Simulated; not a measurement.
# TiPbO3: response at fixed volumes

Aim: for TiPbO3, find the volume at zero pressure and compute its response at set volumes.

Program: an electronic-structure code. Level of theory: DFT r2SCAN, scalar-relativistic, plane waves, PAW. These are calculated values, not measurements.

### 1 The system as given

Symmetry: Pm-3m, No. 221, cubic system. The conventional cell has a = 4.020 Å, b = 4.020 Å, c = 4.020 Å, α = 90.00°, β = 90.00°, γ = 90.00°. Around Pb (site symmetry m-3m) lie 12 O at 2.84 Å. Around Ti (site symmetry m-3m) lie 6 O at 2.01 Å. Around O (site symmetry 4/mmm) lie 2 Ti at 2.01 Å and 4 Pb at 2.84 Å.

As a file:

```
CELL_PARAMETERS angstrom
4.02000 0.00000 0.00000
0.00000 4.02000 0.00000
0.00000 0.00000 4.02000
ATOMIC_POSITIONS crystal
Pb 0.00000 0.00000 0.00000
Ti 0.50000 0.50000 0.50000
O 0.50000 0.50000 0.00000
O 0.50000 0.00000 0.50000
O 0.00000 0.50000 0.50000
```

The cell was made up by rule, so the compound may not exist in this form.

The cell is the ideal cubic perovskite prototype; whether it is the stable structure of this composition wasn't checked.

### 2 Seeking zero pressure, try 1

input.yaml

```yaml
crystal:
  lattice:
    - [4.02, 0.0, 0.0]
    - [0.0, 4.02, 0.0]
    - [0.0, 0.0, 4.02]
  atoms:
    - { symbol: Pb, position: [0.0, 0.0, 0.0] }
    - { symbol: Ti, position: [0.5, 0.5, 0.5] }
    - { symbol: O, position: [0.5, 0.5, 0.0] }
    - { symbol: O, position: [0.5, 0.0, 0.5] }
    - { symbol: O, position: [0.0, 0.5, 0.5] }
basis:
  ecutwfc: 500
kpoints:
  mp_grid: { grid: [4, 4, 4] }
hamiltonian:
  xc: r2scan
scf:
  occupations: { method: gaussian, width: 0.05 }
output:
  forces: true
  stress: true
  eigenvalues: true
```

Launch:

```bash
> dft run input.yaml --threads 2 --pin off --max-ram 7168MiB --backend cpu --events-out ev --progress --plain --runs-dir out
```

The program printed, cut to the lines that bear on the results:

```text
[...]
SCF converged after 8 iterations
Free energy (F): -16135.601916 eV
[...]
E sigma→0 (E₀):  -16135.601916 eV
Fermi energy:    10.484856 eV
[...]
--- Forces (eV/Å), atoms counted from 1 ---
  atom   1  Pb     0.00000000    -0.00000000    -0.00000000
  atom   2  Ti     0.00000000    -0.00000000    -0.00000000
  atom   3  O     -0.00000000     0.00000000     0.00000000
  atom   4  O      0.00000000    -0.00000000     0.00000000
  atom   5  O      0.00000000    -0.00000000    -0.00000000
[...]
--- Stress (GPa, compression-positive) ---
      -10.663944       0.000000       0.000000
        0.000000     -10.663944       0.000000
        0.000000       0.000000     -10.663944
  P = ⅓ Tr σ = -10.6639 GPa (-106.639 kbar)
--- Band table (eV; the first three rows and the last of 10) ---
  k-point 0: bands = ["-49.8007", "-24.9204", "-24.9204", "-24.9204", "-9.0610", "-8.0743", "-8.0743", "-6.6105", "-6.6105", "-6.6105", "-6.5260", "-6.5260", "3.5985", "5.8732", "5.8732", "5.8732", "8.2029", "8.2029", "8.2029", "8.6078", "8.6078", "8.6078", "11.4648", "11.4648", [...]
[...]
```

Wall time 2.8 s (2 threads of Arm Neoverse V2, shared host); peak memory 0.44 GiB.

### 3 Seeking zero pressure, try 2

input.yaml: that of step 2 with these lines changed.

```diff
@@ -2,5 +2,5 @@
   lattice:
-    - [4.02, 0.0, 0.0]
-    - [0.0, 4.02, 0.0]
-    - [0.0, 0.0, 4.02]
+    - [3.8972066856, 0.0, 0.0]
+    - [0.0, 3.8972066856, 0.0]
+    - [0.0, 0.0, 3.8972066856]
   atoms:
```

Launch:

```bash
> dft run input.yaml --threads 2 --pin off --max-ram 7168MiB --backend cpu --events-out ev --progress --plain --runs-dir out
```

The program printed, cut to the lines that bear on the results:

```text
[...]
SCF converged after 8 iterations
Free energy (F): -16135.710804 eV
[...]
E sigma→0 (E₀):  -16135.710804 eV
Fermi energy:    12.172617 eV
[...]
--- Forces (eV/Å), atoms counted from 1 ---
  atom   1  Pb    -0.00000000     0.00000000     0.00000000
  atom   2  Ti     0.00000000    -0.00000000     0.00000000
  atom   3  O      0.00000000    -0.00000000    -0.00000000
  atom   4  O     -0.00000000    -0.00000000     0.00000000
  atom   5  O      0.00000000     0.00000000     0.00000000
[...]
--- Stress (GPa, compression-positive) ---
        6.042368       0.000000       0.000000
        0.000000       6.042368       0.000000
        0.000000      -0.000000       6.042368
  P = ⅓ Tr σ = 6.0424 GPa (60.424 kbar)
--- Band table (eV; the first three rows and the last of 10) ---
[... band rows left out ...]
[...]
```

Run time: 1.7 s. Hardware: 2 threads of Arm Neoverse V2, shared host; peak memory 0.44 GiB.

### 4 Seeking zero pressure, try 3

input.yaml: that of step 3 with these lines changed.

```diff
@@ -2,5 +2,5 @@
   lattice:
-    - [3.8972066856, 0.0, 0.0]
-    - [0.0, 3.8972066856, 0.0]
-    - [0.0, 0.0, 3.8972066856]
+    - [3.9355309926, 0.0, 0.0]
+    - [0.0, 3.9355309926, 0.0]
+    - [0.0, 0.0, 3.9355309926]
   atoms:
```

Launch:

```bash
> dft run input.yaml --threads 2 --pin off --max-ram 7168MiB --backend cpu --events-out ev --progress --plain --runs-dir out
```

The program printed, cut to the lines that bear on the results:

```text
[...]
SCF converged after 8 iterations
Free energy (F): -16135.743208 eV
[...]
E sigma→0 (E₀):  -16135.743208 eV
Fermi energy:    11.622420 eV
[...]
--- Forces (eV/Å), atoms counted from 1 ---
  atom   1  Pb    -0.00000000     0.00000000     0.00000000
  atom   2  Ti     0.00000000     0.00000000    -0.00000000
  atom   3  O      0.00000000     0.00000000    -0.00000000
  atom   4  O      0.00000000    -0.00000000     0.00000000
  atom   5  O      0.00000000    -0.00000000    -0.00000000
[...]
--- Stress (GPa, compression-positive) ---
        0.003000       0.000000       0.000000
       -0.000000       0.003000      -0.000000
        0.000000       0.000000       0.003000
  P = ⅓ Tr σ = 0.0030 GPa (0.030 kbar)
--- Band table (eV; the first three rows and the last of 10) ---
[... band rows left out ...]
[...]
```

Run time: 1.7 s. Hardware: 2 threads of Arm Neoverse V2, shared host; peak memory 0.44 GiB.

Symmetry fixes shape and atoms, so only the volume is sought, on a coarse mesh:

| try | volume (Å³/atom) | pressure (GPa) |
| --- | --- | --- |
| 1 | 12.993 | -10.66 |
| 2 | 11.838 | 6.04 |
| 3 | 12.191 | 0.00 |

### 5 Single point at 1.000 V0

input.yaml

```yaml
crystal:
  lattice:
    - [3.9355, 0.0, 0.0]
    - [0.0, 3.9355, 0.0]
    - [0.0, 0.0, 3.9355]
  atoms:
    - { symbol: Pb, position: [0.0, 0.0, 0.0] }
    - { symbol: Ti, position: [0.5, 0.5, 0.5] }
    - { symbol: O, position: [0.5, 0.5, 0.0] }
    - { symbol: O, position: [0.5, 0.0, 0.5] }
    - { symbol: O, position: [0.0, 0.5, 0.5] }
basis:
  ecutwfc: 500
kpoints:
  mp_grid: { grid: [8, 8, 8] }
hamiltonian:
  xc: r2scan
scf:
  occupations: { method: gaussian, width: 0.02 }
output:
  forces: true
  stress: true
  eigenvalues: true
  write_density: true
  write_potential: true
  elf: true
  volumetric_format: npy
```

Launch:

```bash
> dft run input.yaml --threads 2 --pin off --max-ram 7168MiB --backend cpu --events-out ev --progress --plain --runs-dir out
```

The program printed, cut to the lines that bear on the results:

```text
Warning: RAYON_NUM_THREADS=2 ignored (pool sized by the plan → 2); use --threads N
[...]
Pseudopotentials: kind: paw
Pseudopotential: Pb, paw, valence charge 14, recommended cutoff 500 eV (meta_gga), Pb.paw
Pseudopotential: Ti, paw, valence charge 12, recommended cutoff 500 eV (meta_gga), Ti.paw
Pseudopotential: O, paw, valence charge 6, recommended cutoff 500 eV (meta_gga), O.paw
Functional definition: r2SCAN
[...]
Crystal: 5 atoms, lattice volume = 60.954 Å³
[...]
  atom   2  Ti    -0.00000000    -0.00000000    -0.00000000
  atom   3  O      0.00000000    -0.00000000     0.00000000
  atom   4  O     -0.00000000    -0.00000000     0.00000000
  atom   5  O      0.00000000     0.00000000     0.00000000
[...]
--- Stress (GPa, compression-positive) ---
       -0.066867       0.000000       0.000000
        0.000000      -0.066867       0.000000
        0.000000       0.000000      -0.066867
  P = ⅓ Tr σ = -0.0669 GPa (-0.669 kbar)
--- Band table (eV; the first three rows and the last of 35) ---
[... band rows left out ...]
[...]
```

Wall time 4.7 s (2 threads of Arm Neoverse V2, shared host); peak memory 0.5 GiB.

Density in a lattice plane of the grid's cell (edges 3.94 and 3.94 Å, at 0.500 of the third edge), which holds Ti and O.

Ten even steps from ' ' (0.04 e/Å³) to '@' (9.95 e/Å³):
```
                ..::==******==::..              
                  ..::======::..                
                    ....::....                  
                                                
                                                
                      ......                    
......            ..::------::..            ....
==--::....      ..--==**##**==--..      ....::--
****==::..      ::==##@@@@@@##==::      ..::==**
####++--..    ..::++%%@@@@@@%%++::..    ..--++##
****==::..      ::==##@@@@@@##==::      ..::==**
==--::....      ..--==**##**==--..      ....::--
......            ..::------::..            ....
                      ......                    
                                                
                                                
                    ....::....                  
                  ..::======::..                
                ..::==******==::..              
                ..--++**##**++--..              
```
Columns run along the first of these edges and rows up along the second, over one cell in 24 and 20 even steps from the bottom left corner. Atoms in the plane (fractional): Ti at (0.50, 0.50), O at (0.50, 0.00), O at (0.00, 0.50).

ELF in the same plane.

Values, 12 rows by 12 columns:
```
0.03 0.03 0.10 0.48 0.78 0.77 0.63 0.77 0.78 0.48 0.10 0.03
0.14 0.10 0.06 0.21 0.59 0.74 0.77 0.74 0.59 0.21 0.06 0.10
0.59 0.48 0.21 0.07 0.12 0.17 0.20 0.17 0.12 0.07 0.21 0.48
0.80 0.78 0.59 0.12 0.16 0.45 0.57 0.45 0.16 0.12 0.59 0.78
0.63 0.77 0.74 0.17 0.45 0.59 0.37 0.59 0.45 0.17 0.74 0.77
0.21 0.63 0.77 0.20 0.57 0.37 0.00 0.37 0.57 0.20 0.77 0.63
0.63 0.77 0.74 0.17 0.45 0.59 0.37 0.59 0.45 0.17 0.74 0.77
0.80 0.78 0.59 0.12 0.16 0.45 0.57 0.45 0.16 0.12 0.59 0.78
0.59 0.48 0.21 0.07 0.12 0.17 0.20 0.17 0.12 0.07 0.21 0.48
0.14 0.10 0.06 0.21 0.59 0.74 0.77 0.74 0.59 0.21 0.06 0.10
0.03 0.03 0.10 0.48 0.78 0.77 0.63 0.77 0.78 0.48 0.10 0.03
0.02 0.03 0.14 0.59 0.80 0.63 0.21 0.63 0.80 0.59 0.14 0.03
```
Columns run along the first of these edges and rows up along the second, over one cell in 12 and 12 even steps from the bottom left corner. Atoms in the plane (fractional): Ti at (0.50, 0.50), O at (0.50, 0.00), O at (0.00, 0.50).

Both are smooth fields of the valence electrons: close to the nuclei they are not physical.

Outside the cores ELF peaks at 0.83 in the shell around O, 0.6 Å from O.

### 6 Changing settings: dr2_threshold 1.0e-09, accuracy medium

input.yaml: that of step 5 with these lines changed.

```diff
@@ -19,9 +19,7 @@
   occupations: { method: gaussian, width: 0.02 }
+  convergence: { dr2_threshold: 1.0e-09 }
 output:
   forces: true
+  eigenvalues: true
   stress: true
-  eigenvalues: true
-  write_density: true
-  write_potential: true
-  elf: true
-  volumetric_format: npy
+accuracy: medium
```

Launch:

```bash
> dft run input.yaml --threads 2 --pin off --max-ram 7168MiB --backend cpu --events-out ev --progress --plain --runs-dir out
```

The program printed:

```text
Warning: output.stress: scf.convergence.dr2_threshold = 1e-9 eV is looser than the 5e-10 eV advised for a printed stress (1e-10 eV for each atom of the cell: 5). What an SCF threshold leaves in a stress goes as its square root, and in the free energy as the threshold itself, and one threshold admits the most on a small cell: of the crystals measured, under no hybrid functional and no lock of the moments, on runs that ended without the residual-converged pass, on stresses that held no estimate of that error, the worst erred by over 100 MPa in a component at 1e-7 eV an atom and by under 5 at 1e-10. Set scf.convergence.dr2_threshold to 5e-10 eV or tighter. The threshold is an SCF's pass mark: one that does not reach it within its budget of iterations ends unconverged, or closes short of it on a stop that the run arms, and scf.convergence.dr2_threshold's page says what that costs each kind of run
Warning: RAYON_NUM_THREADS=2 ignored (pool sized by the plan → 2); use --threads N
Engine: dft, aarch64-unknown-linux-gnu
Pseudopotentials: kind: paw
Pseudopotential: Pb, paw, valence charge 14, recommended cutoff 500 eV (meta_gga), Pb.paw
Pseudopotential: Ti, paw, valence charge 12, recommended cutoff 500 eV (meta_gga), Ti.paw
Pseudopotential: O, paw, valence charge 6, recommended cutoff 500 eV (meta_gga), O.paw
Functional definition: r2SCAN
  parameter k0 = 0.174
  parameter k1 = 0.065
  parameter a1 = 4.9479
  exchange = r2scan_x(k0 = k0, k1 = k1, a1 = a1)
  correlation = r2scan_c
Crystal: 5 atoms, lattice volume = 60.954 Å³
Basis set: ecut = 500 eV, 1551 PW (Γ), exchange–correlation on 120×120×120 points (64 copies of the dense FFT grid, shifted against one another)
Bands: 27, of which v1, the nominal top of the filled ones, is band 22 counted from 1 (21 counted from 0)
Symmetry: 48 space group operations
Space group: Pm-3m (ITA 221), of the structure as read, at distance tolerance 3.9e-5 Å
k-points: 35 of 512
Non-local potential: Pb, projectors of the file, l = 0: 2, l = 1: 2, l = 2: 2, l = 3: 2
Non-local potential: Ti, projectors of the file, l = 0: 3, l = 1: 2, l = 2: 3, l = 3: 1
Non-local potential: O, projectors of the file, l = 0: 2, l = 1: 2, l = 2: 1
PAW form: soft (Blöchl's): semilocal exchange-correlation on the pseudo side does not see the compensation charge
PAW frozen core: Pb, regenerated for the run's functional (the file was generated under x = pbe(κ = 0.804, μ = 0.2195149727645171), c = pbe(β = 0.06672455060314922))
PAW frozen core: Ti, regenerated for the run's functional (the file was generated under x = pbe(κ = 0.804, μ = 0.2195149727645171), c = pbe(β = 0.06672455060314922))
PAW frozen core: O, regenerated for the run's functional (the file was generated under x = pbe(κ = 0.804, μ = 0.2195149727645171), c = pbe(β = 0.06672455060314922))
PAW one-centre angular grid: Pb, 590 points (default); XC on 160 Gauss nodes
PAW one-centre angular grid: Ti, 590 points (default); XC on 160 Gauss nodes
PAW one-centre angular grid: O, 302 points (default); XC on 160 Gauss nodes
Initial density: superposition of atomic densities (neutral atoms: chi_scale 0, normalization atom), corrected by the library's trained network
Initial wavefunctions: pseudopotential atomic-orbital guess
Functional: x = r2scan, c = r2scan; τ floored in thin density (d = 2e-4 eV/Å³)
SCF iter   1: F=—  HF=-16135.724897 eV  |F-HF|=—  |Δ(HF+E_count)|=         —  Δρ=2.10e-2  dr2=3.21e-1  dr2_τ=2.28e-1  ethr=1.77e-3  ⟨swp⟩=6.7  Hψ=4556  notcnv=0
preconditioner: auto → Resta (q_TF=auto, 2.584 Å⁻¹)  ε∞=5.4  [insulator: Δε(μ)=2.377 eV  Ē_g=13.611 eV  σ=0.020 eV  W_gap=1.00  n_scr=18 (ndim 8)  ℏωp=28.5 eV  f_vac=0.000  D(μ)=0.00/eV (n_scr^D=0)  ε∞_Penn≈5.4]
SCF iter   2: F=—  HF=-16135.765785 eV  |F-HF|=—  |Δ(HF+E_count)|=   4.09e-2  Δρ=9.46e-3  dr2=2.76e-2  dr2_τ=1.53e-2  ethr=7.29e-4  ⟨swp⟩=3.0  Hψ=2131  notcnv=0  defer=35
SCF iter   3: F=—  HF=-16135.763001 eV  |F-HF|=—  |Δ(HF+E_count)|=   2.78e-3  Δρ=3.56e-3  dr2=4.52e-3  dr2_τ=3.51e-4  ethr=6.28e-5  ⟨swp⟩=2.3  Hψ=1527  notcnv=0  defer=35
SCF iter   4: F=—  HF=-16135.762776 eV  |F-HF|=—  |Δ(HF+E_count)|=   2.24e-4  Δρ=1.29e-3  dr2=5.78e-4  dr2_τ=1.12e-4  ethr=1.03e-5  ⟨swp⟩=2.3  Hψ=1431  notcnv=0  defer=35
SCF iter   5: F=—  HF=-16135.762732 eV  |F-HF|=—  |Δ(HF+E_count)|=   4.45e-5  Δρ=1.92e-4  dr2=1.77e-5  dr2_τ=1.99e-6  ethr=1.31e-6  ⟨swp⟩=2.3  Hψ=1360  notcnv=0  defer=35
SCF iter   6: F=—  HF=-16135.762734 eV  |F-HF|=—  |Δ(HF+E_count)|=   2.44e-6  Δρ=5.32e-5  dr2=1.74e-6  dr2_τ=1.20e-7  ethr=4.02e-8  ⟨swp⟩=2.1  Hψ=1475  notcnv=0  defer=35
SCF iter   7: F=—  HF=-16135.762734 eV  |F-HF|=—  |Δ(HF+E_count)|=   2.80e-7  Δρ=1.73e-5  dr2=1.95e-7  dr2_τ=1.08e-8  ethr=3.96e-9  ⟨swp⟩=2.0  Hψ=1651  notcnv=0  defer=35
SCF iter   8: F=—  HF=-16135.762734 eV  |F-HF|=—  |Δ(HF+E_count)|=   1.07e-8  Δρ=6.29e-6  dr2=2.61e-8  dr2_τ=8.85e-10  ethr=4.44e-10  ⟨swp⟩=1.9  Hψ=982  notcnv=0  defer=35
SCF iter   9: F=-16135.762734 eV  HF=-16135.762734 eV  |F-HF|=3.64e-11  |Δ(HF+E_count)|=   3.35e-9  Δρ=3.94e-7  dr2=7.31e-11  dr2_τ=1.40e-11  ethr=2.27e-12  ⟨swp⟩=8.6  Hψ=4474  notcnv=0
SCF 1 converged in 9 iterations: F = -16135.762734 eV  dr2 = 7.31e-11
SCF converged after 9 iterations
Free energy (F): -16135.762734 eV
Harris-Foulkes:  -16135.762734 eV  (|F-HF|=3.64e-11)
Internal energy: -16135.762734 eV  (E = F + TS)
E sigma→0 (E₀):  -16135.762734 eV
Fermi energy:    11.627070 eV
--- Per-component energies (eV) ---
  E_band       = -188.595312
  E_kinetic    = 1088.164502
  E_local      = -2548.451515  (includes V_loc(G=0)·N_el)
  E_nonlocal   = 494.291641
  E_hartree    = 979.038535
  E_xc         = -525.831950
  E_vxc        = -600.112203  (∫ρ·V_xc dr)
  E_paw        = -11962.087867  (= ΣΔE_a)
  E_vpaw       = -620.395381  (= ΣTr[D̂ρ^β])
  E_aug_tail   = 0.003208  (compensation charges beyond the density's cutoff)
  E_vtau       = 39.827059  (kinetic-family band-sum trace: ∫τ·v_τ [+ j·A + Jᵃ·Aᵃ] dr)
  E_ewald      = -3661.505510
  E_core_change = 0.616223  (= ΣΔE_core)
  E_smearing   = -0.000000  (= −TS)
  E_closure    = -0.000000  (closes the sum)
  Σ components = -16135.762734   (vs F -16135.762734, Δ=0.00e0)
--- Forces (eV/Å), atoms counted from 1 ---
  atom   1  Pb    -0.00000000    -0.00000000     0.00000000
  atom   2  Ti     0.00000000     0.00000000     0.00000000
  atom   3  O      0.00000000    -0.00000000    -0.00000000
  atom   4  O      0.00000000    -0.00000000     0.00000000
  atom   5  O      0.00000000    -0.00000000     0.00000000
  max |Σ_I F_I| component: 6.23e-29 eV/Å
--- Stress (GPa, compression-positive) ---
       -0.066871       0.000000      -0.000000
        0.000000      -0.066871       0.000000
        0.000000       0.000000      -0.066871
  P = ⅓ Tr σ = -0.0669 GPa (-0.669 kbar)
--- Band table (eV; the first three rows and the last of 35) ---
  k-point 0: bands = ["-48.5557", "-23.7194", "-23.7194", "-23.7194", "-8.4285", "-7.3271", "-7.3271", "-5.4902", "-5.4902", "-5.4902", "-5.4049", "-5.4049", "4.7634", "6.6231", "6.6231", "6.6231", "9.0159", "9.0159", "9.0159", "9.5516", "9.5516", "9.5516", "12.5870", "12.5870", "12.5870", "14.7151", "14.7151"]
  k-point 1: bands = ["-48.5555", "-23.7298", "-23.7190", "-23.7190", "-8.3567", "-7.3061", "-7.2973", "-5.4968", "-5.4968", "-5.4897", "-5.4303", "-5.3996", "4.4129", "6.6871", "6.6871", "6.8708", "8.8730", "8.8730", "8.9821", "9.2834", "9.4931", "9.4931", "12.5878", "12.8743", "12.8743", "14.7155", "15.1875"]
  k-point 2: bands = ["-48.5551", "-23.7547", "-23.7181", "-23.7181", "-8.1798", "-7.2531", "-7.2231", "-5.5126", "-5.5126", "-5.4941", "-5.4884", "-5.3871", "3.8556", "6.7253", "6.8667", "6.8667", "8.4634", "8.4634", "8.9028", "9.3879", "9.4868", "9.4868", "12.5897", "13.4851", "13.4851", "14.7164", "15.9135"]
  k-point 34: bands = ["-48.5521", "-23.7835", "-23.7835", "-23.7835", "-7.1227", "-7.1227", "-7.1227", "-5.4485", "-5.4485", "-5.1855", "-5.1855", "-5.1855", "5.0194", "5.0819", "5.0819", "5.0819", "5.5479", "5.9965", "5.9965", "10.1850", "10.1850", "10.1850", "14.6181", "14.6181", "14.6181", "17.9499", "17.9499"]
```

Wall time 4.1 s (2 threads of Arm Neoverse V2, shared host); peak memory 0.5 GiB.

| run | ending | energy change | pressure (GPa) | gap (eV) | force (eV/Å) | cycles | time |
| --- | --- | --- | --- | --- | --- | --- | --- |
| step 5 | converged | 0 | -0.1 | 1.92 | 0.00 | 8 | 4.7 s |
| variant | converged | 0.0 meV/atom | -0.1 | 1.92 | 0.00 | 9 | 4.1 s |

With the changed convergence setting the energy agrees within 0.5 meV/atom.

(Continued in part 2 of 3.)
